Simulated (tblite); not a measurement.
# GFN2-xTB (tblite) on TlI: a test of settings

Aim: start from a run with usual settings and see what each changed setting does to the results.

Program: tblite 0.8.0. Level of theory: GFN2-xTB (tblite), atoms fixed, no spin polarisation. These are calculated values, not measurements.

### Step 1. The starting structure

It takes space group Pm-3m (No. 221, cubic). The conventional cell has a = 4.244 Å, b = 4.244 Å, c = 4.244 Å, α = 90.00°, β = 90.00°, γ = 90.00°. Around Tl (site symmetry m-3m) lie 8 I at 3.68 Å. Around I (site symmetry m-3m) lie 8 Tl at 3.68 Å.

Structure file:

```cif
data_structure
_symmetry_space_group_name_H-M 'Pm-3m'
_symmetry_Int_Tables_number 221
_cell_length_a 4.2441
_cell_length_b 4.2441
_cell_length_c 4.2441
_cell_angle_alpha 90.000
_cell_angle_beta 90.000
_cell_angle_gamma 90.000
_cell_volume 76.45
loop_
_atom_site_label
_atom_site_type_symbol
_atom_site_symmetry_multiplicity
_atom_site_Wyckoff_symbol
_atom_site_fract_x
_atom_site_fract_y
_atom_site_fract_z
_atom_site_occupancy
Tl1 Tl 1 a 0.00000 0.00000 0.00000 1
I1 I 1 b 0.50000 0.50000 0.50000 1
```

The structure type (CsCl) is imposed and need not be the compound's stable one.

### Step 2. The reference run

Input file run.py:

```python
import json
from ase import Atoms
from ase.build import make_supercell
from ase.units import Bohr, GPa, Hartree
from tblite.interface import Calculator

atoms = Atoms(['Tl', 'I'],
              cell=[[4.24414066, 0.0, 0.0], [0.0, 4.24414066, 0.0], [0.0, 0.0, 4.24414066]],
              scaled_positions=[[0.0, 0.0, 0.0], [0.5, 0.5, 0.5]],
              pbc=True)
cluster = make_supercell(atoms, [[2, 0, 0], [0, 2, 0], [0, 0, 2]])
calc = Calculator('GFN2-xTB', cluster.numbers, cluster.positions / Bohr, lattice=cluster.cell[:] / Bohr, periodic=cluster.pbc)
calc.set('temperature', 0.02 / Hartree)
calc.set('max-iter', 150)
res = calc.singlepoint()
levels = res.get('orbital-energies') * Hartree
nv = round(res.get('orbital-occupations').sum() / 2)
cells = len(cluster) // len(atoms)
out = {'energy_per_cell': res.get('energy') * Hartree / cells, 'homo': levels[nv - 1], 'lumo': levels[nv],
       'stress': (-res.get('virial') * Hartree / cluster.get_volume() / GPa).tolist(), 'charges': res.get('charges')[:len(atoms)].tolist(), 'electrons': 2 * nv / cells}
json.dump(out, open('results.json', 'w'))
for key, value in out.items():
    print(key, value)
```

On the command line:

```sh
> python run.py
```

Log:

```text
------------------------------------------------------------
  cycle        total energy    energy error   density error
------------------------------------------------------------
      1     -43.18577151592  -4.3214500E+01   1.5059808E-01
      2     -33.92376720150   9.2620043E+00   3.7633103E-01
      3     -43.84583047365  -9.9220633E+00   9.2371658E-02
      4     -44.24140609363  -3.9557562E-01   1.9516149E-02
      5     -44.25225558971  -1.0849496E-02   9.2339044E-03
      6     -44.25715761536  -4.9020256E-03   8.4340025E-04
      7     -44.25697246972   1.8514564E-04   1.8262891E-03
      8     -44.25715407070  -1.8160098E-04   2.9329957E-04
      9     -44.25713547034   1.8600367E-05   6.2802751E-04
     10     -44.25715653332  -2.1062990E-05   1.4199076E-04
     11     -44.25715764683  -1.1135100E-06   1.7551281E-06
     12     -44.25715764699  -1.5943158E-10   7.3856931E-08
------------------------------------------------------------

 total:                                   0.464 sec
energy_per_cell -150.5373251342051
homo -11.767085481598185
lumo -10.152265964107398
stress [[-2.8236978776096655, -5.532045190486594e-07, -5.532045163013821e-07], [-5.532045189814024e-07, -2.823697877609654, -5.532045184181846e-07], [-5.532045163688479e-07, -5.53204518385325e-07, -2.823697877609655]]
charges [0.11402496420977903, -0.11403549385573485]
electrons 10.0
```

Run time: 0.99 s. Hardware: 1 thread of Arm Neoverse V2, shared host; peak memory 0.092 GiB.

Gap 1.61 eV; pressure -2.8 GPa. The 16 atoms of the cluster fold only a few k-points onto the zone centre, so gap and energy may not be converged in the cluster's size.

### Step 3. Change: accuracy = 0.01

Edit run.py of step 2 so:

```diff
@@ -14,2 +14,3 @@
 calc.set('max-iter', 150)
+calc.set('accuracy', 0.01)
 res = calc.singlepoint()
```

On the command line:

```sh
> python run.py
```

Log:

```text
------------------------------------------------------------
  cycle        total energy    energy error   density error
------------------------------------------------------------
      1     -43.18577151592  -4.3214500E+01   1.5059808E-01
      2     -33.92376720150   9.2620043E+00   3.7633103E-01
      3     -43.84583047365  -9.9220633E+00   9.2371658E-02
      4     -44.24140609363  -3.9557562E-01   1.9516149E-02
      5     -44.25225558971  -1.0849496E-02   9.2339044E-03
      6     -44.25715761536  -4.9020256E-03   8.4340025E-04
      7     -44.25697246972   1.8514564E-04   1.8262891E-03
      8     -44.25715407070  -1.8160098E-04   2.9329957E-04
      9     -44.25713547034   1.8600367E-05   6.2802751E-04
     10     -44.25715653332  -2.1062990E-05   1.4199076E-04
     11     -44.25715764683  -1.1135100E-06   1.7551281E-06
     12     -44.25715764699  -1.5943158E-10   7.3856931E-08
------------------------------------------------------------

 total:                                   0.463 sec
energy_per_cell -150.5373251342051
homo -11.767085481598185
lumo -10.152265964107398
stress [[-2.8236978776096655, -5.532045190486594e-07, -5.532045163013821e-07], [-5.532045189814024e-07, -2.823697877609654, -5.532045184181846e-07], [-5.532045163688479e-07, -5.53204518385325e-07, -2.823697877609655]]
charges [0.11402496420977903, -0.11403549385573485]
electrons 10.0
```

Run time: 0.97 s. Hardware: 1 thread of Arm Neoverse V2, shared host; peak memory 0.091 GiB.

Against the reference run the gap moves by 0.00 eV and the energy by 0.0 meV/atom.

### Step 4. Change: temperature = 0.3

Edit run.py of step 3 so:

```diff
@@ -12,5 +12,4 @@
 calc = Calculator('GFN2-xTB', cluster.numbers, cluster.positions / Bohr, lattice=cluster.cell[:] / Bohr, periodic=cluster.pbc)
-calc.set('temperature', 0.02 / Hartree)
+calc.set('temperature', 0.3 / Hartree)
 calc.set('max-iter', 150)
-calc.set('accuracy', 0.01)
 res = calc.singlepoint()
```

On the command line:

```sh
> python run.py
```

Log:

```text
------------------------------------------------------------
  cycle        total energy    energy error   density error
------------------------------------------------------------
      1     -43.18860103095  -4.3217330E+01   1.5040651E-01
      2     -34.03186570281   9.1567353E+00   3.7726170E-01
      3     -43.86068162131  -9.8288159E+00   9.1073888E-02
      4     -44.26429796885  -4.0361635E-01   9.2281685E-03
      5     -44.25814667261   6.1512962E-03   1.2873349E-02
      6     -44.26359490578  -5.4482332E-03   8.3018141E-03
      7     -44.26722053053  -3.6256247E-03   1.4966064E-03
      8     -44.26733173997  -1.1120944E-04   5.6797121E-04
      9     -44.26735053978  -1.8799814E-05   5.7268918E-05
     10     -44.26735073799  -1.9821110E-07   1.2200316E-05
------------------------------------------------------------

 total:                                   0.461 sec
energy_per_cell -150.57199615095058
homo -11.731850514953935
lumo -9.890417091240032
stress [[-2.834284362764348, -4.583733694584481e-07, -4.583733740886976e-07], [-4.5837336961615086e-07, -2.8342843627643504, -4.583733745383952e-07], [-4.5837337405563175e-07, -4.583733745499995e-07, -2.834284362764352]]
charges [0.10683740277308962, -0.10684698440320171]
electrons 10.0
```

Run time: 0.97 s. Hardware: 1 thread of Arm Neoverse V2, shared host; peak memory 0.091 GiB.

Against the reference run the gap moves by +0.23 eV and the energy by -17.3 meV/atom. At a high electronic temperature the free energy holds a large −TS term.

### Step 5. Change: mixer-damping = 0.1

Edit run.py of step 4 so:

```diff
@@ -12,4 +12,5 @@
 calc = Calculator('GFN2-xTB', cluster.numbers, cluster.positions / Bohr, lattice=cluster.cell[:] / Bohr, periodic=cluster.pbc)
-calc.set('temperature', 0.3 / Hartree)
+calc.set('temperature', 0.02 / Hartree)
 calc.set('max-iter', 150)
+calc.set('mixer-damping', 0.1)
 res = calc.singlepoint()
```

On the command line:

```sh
> python run.py
```

Log:

```text
------------------------------------------------------------
  cycle        total energy    energy error   density error
------------------------------------------------------------
      1     -43.18577151592  -4.3214500E+01   1.5059808E-01
      2     -43.97425026222  -7.8847875E-01   8.5283899E-02
      3     -44.24127207957  -2.6702182E-01   2.4974825E-02
      4     -43.98311248905   2.5815959E-01   6.9804442E-02
      5     -44.25689686052  -2.7378437E-01   1.8576001E-03
      6     -44.25703756757  -1.4070704E-04   1.4033523E-03
      7     -44.25715087778  -1.1331022E-04   3.9243065E-04
      8     -44.25715764081  -6.7630231E-06   1.0075198E-05
      9     -44.25715764618  -5.3711631E-09   4.0403903E-06
------------------------------------------------------------

 total:                                   0.459 sec
energy_per_cell -150.53732513142904
homo -11.767089599856458
lumo -10.152198311647533
stress [[-2.8235311302237314, -5.533051177668608e-07, -5.533051237603147e-07], [-5.533051178155355e-07, -2.8235311302237247, -5.533051204071872e-07], [-5.533051237496743e-07, -5.533051204394494e-07, -2.82353113022371]]
charges [0.11403628291688339, -0.11404890093680783]
electrons 10.0
```

It took 0.98 s on 1 thread of Arm Neoverse V2, shared host; peak memory 0.091 GiB.

Against the reference run the gap moves by 0.00 eV and the energy by 0.0 meV/atom.

### Step 6. Change: charge = -2.0

Edit run.py of step 5 so:

```diff
@@ -11,6 +11,5 @@
 cluster = make_supercell(atoms, [[2, 0, 0], [0, 2, 0], [0, 0, 2]])
-calc = Calculator('GFN2-xTB', cluster.numbers, cluster.positions / Bohr, lattice=cluster.cell[:] / Bohr, periodic=cluster.pbc)
+calc = Calculator('GFN2-xTB', cluster.numbers, cluster.positions / Bohr, lattice=cluster.cell[:] / Bohr, charge=-2.0, periodic=cluster.pbc)
 calc.set('temperature', 0.02 / Hartree)
 calc.set('max-iter', 150)
-calc.set('mixer-damping', 0.1)
 res = calc.singlepoint()
```

On the command line:

```sh
> python run.py
```

Log:

```text
------------------------------------------------------------
  cycle        total energy    energy error   density error
------------------------------------------------------------
      1     -43.27186309929  -4.3300592E+01   1.7606393E-01
      2     -36.22915131467   7.0427118E+00   3.3489060E-01
      3     -44.48710123415  -8.2579499E+00   8.8263048E-02
      4     -44.84284408339  -3.5574285E-01   2.0289303E-02
      5     -44.85315769808  -1.0313615E-02   4.8843486E-03
      6     -44.85288553228   2.7216580E-04   4.7213344E-03
      7     -44.85406540224  -1.1798700E-03   1.1442598E-03
      8     -44.85413481446  -6.9412224E-05   1.5801121E-04
      9     -44.85413392051   8.9395520E-07   1.9287485E-04
     10     -44.85413599022  -2.0697105E-06   1.1648937E-05
     11     -44.85413599745  -7.2280031E-09   1.4170289E-07
------------------------------------------------------------

 total:                                   0.461 sec
energy_per_cell -152.5679011769945
homo -6.047032218850699
lumo -6.0470322188506795
stress [[-1.460166331563054, -9.152042969801354e-07, -9.152030713739356e-07], [-9.152042970484754e-07, -1.460166331563, -9.152030739195746e-07], [-9.152030713311233e-07, -9.152030739324889e-07, -1.4601663315606204]]
charges [0.07252092777843555, -0.3225400330244607]
electrons 10.25
```

Wall time 0.98 s (1 thread of Arm Neoverse V2, shared host); peak memory 0.092 GiB.

A charged periodic cell is another system, so nothing is compared.

### Step 7. Change: cluster = 1x1x1

Edit run.py of step 6 so:

```diff
@@ -10,4 +10,4 @@
               pbc=True)
-cluster = make_supercell(atoms, [[2, 0, 0], [0, 2, 0], [0, 0, 2]])
-calc = Calculator('GFN2-xTB', cluster.numbers, cluster.positions / Bohr, lattice=cluster.cell[:] / Bohr, charge=-2.0, periodic=cluster.pbc)
+cluster = make_supercell(atoms, [[1, 0, 0], [0, 1, 0], [0, 0, 1]])
+calc = Calculator('GFN2-xTB', cluster.numbers, cluster.positions / Bohr, lattice=cluster.cell[:] / Bohr, periodic=cluster.pbc)
 calc.set('temperature', 0.02 / Hartree)
```

On the command line:

```sh
> python run.py
```

Log:

```text
------------------------------------------------------------
  cycle        total energy    energy error   density error
------------------------------------------------------------
      1     -5.418197905463  -5.4217890E+00   1.2883855E-01
      2     -5.426592388775  -8.3944833E-03   1.1687609E-01
      3     -5.511981801361  -8.5389413E-02   1.4189639E-02
      4     -5.513197445026  -1.2156437E-03   5.5968095E-04
      5     -5.513199349672  -1.9046459E-06   4.6390812E-06
      6     -5.513199349803  -1.3089174E-10   2.3974459E-09
------------------------------------------------------------

 total:                                   0.108 sec
energy_per_cell -150.0217957367692
homo -13.130921992153185
lumo -2.670562988647932
stress [[2.1959635312439256, -1.1540504072590852e-06, -1.1540504396745912e-06], [-1.1540504072680805e-06, 2.1959635312438963, -1.1540504384281185e-06], [-1.1540504396671513e-06, -1.1540504382419023e-06, 2.19596353124391]]
charges [0.10156304571535546, -0.10156304571535091]
electrons 10.0
```

Wall time 0.61 s (1 thread of Arm Neoverse V2, shared host); peak memory 0.091 GiB.

Against the reference run the gap moves by +8.85 eV and the energy by +257.8 meV/atom. One cell at the zone centre alone can't describe the crystal.

### Step 8. Change: cluster = 3x3x3

Edit run.py of step 7 so:

```diff
@@ -10,3 +10,3 @@
               pbc=True)
-cluster = make_supercell(atoms, [[1, 0, 0], [0, 1, 0], [0, 0, 1]])
+cluster = make_supercell(atoms, [[3, 0, 0], [0, 3, 0], [0, 0, 3]])
 calc = Calculator('GFN2-xTB', cluster.numbers, cluster.positions / Bohr, lattice=cluster.cell[:] / Bohr, periodic=cluster.pbc)
```

On the command line:

```sh
> python run.py
```

Log:

```text
------------------------------------------------------------
  cycle        total energy    energy error   density error
------------------------------------------------------------
      1     -147.5572855422  -1.4765424E+02   1.2378423E-01
      2     -133.6881667371   1.3869119E+01   2.6214394E-01
      3     -149.7607839351  -1.6072617E+01   5.1876177E-02
      4     -150.1696720075  -4.0888807E-01   6.6564181E-03
      5     -150.1818259244  -1.2153917E-02   6.6604678E-04
      6     -150.1810561081   7.6981627E-04   1.9722207E-03
      7     -150.1818241485  -7.6804046E-04   1.7250988E-04
      8     -150.1818299679  -5.8193213E-06   7.3796919E-06
      9     -150.1818299731  -5.2174300E-09   5.6148205E-06
------------------------------------------------------------

 total:                                   1.883 sec
energy_per_cell -151.3576203423491
homo -11.964043034658207
lumo -6.656491506081289
stress [[-5.906187158916045, -2.0740724736616326e-07, -2.0740725031825572e-07], [-2.0740724730914254e-07, -5.906187158916045, -2.074072506950117e-07], [-2.0740725028922923e-07, -2.0740725070176863e-07, -5.906187158916038]]
charges [0.09493475123429873, -0.09490337326903739]
electrons 10.0
```

Run time: 2.4 s. Hardware: 1 thread of Arm Neoverse V2, shared host; peak memory 0.11 GiB.

Against the reference run the gap moves by +3.69 eV and the energy by -410.1 meV/atom. Another cluster folds other k-points onto the zone centre, and changes which images the real-space sums reach.

### Step 9. Results

| change | ends | gap (eV) | energy (meV/atom) | pressure (GPa) | time |
| --- | --- | --- | --- | --- | --- |
| none | converged | 1.61 | 0 | -2.8 | 0.99 s |
| accuracy = 0.01 | converged | 0.00 | 0.0 | 0.0 | 0.97 s |
| temperature = 0.3 | converged | +0.23 | -17.3 | 0.0 | 0.97 s |
| mixer-damping = 0.1 | converged | 0.00 | 0.0 | 0.0 | 0.98 s |
| charge = -2.0 | converged | – | – | – | 0.98 s |
| cluster = 1x1x1 | converged | +8.85 | +257.8 | +5.0 | 0.61 s |
| cluster = 3x3x3 | converged | +3.69 | -410.1 | -3.1 | 2.4 s |

The first row holds values, the others changes from it. Keys are the program's: temperature in eV (tblite) or K (CP2K), cutoffs in Ry, CUTOFP in Å. Among the numerical settings, cluster = 3x3x3 moves the energy most (-410.1 meV/atom). The changed runs test settings; they are no properties of the crystal.
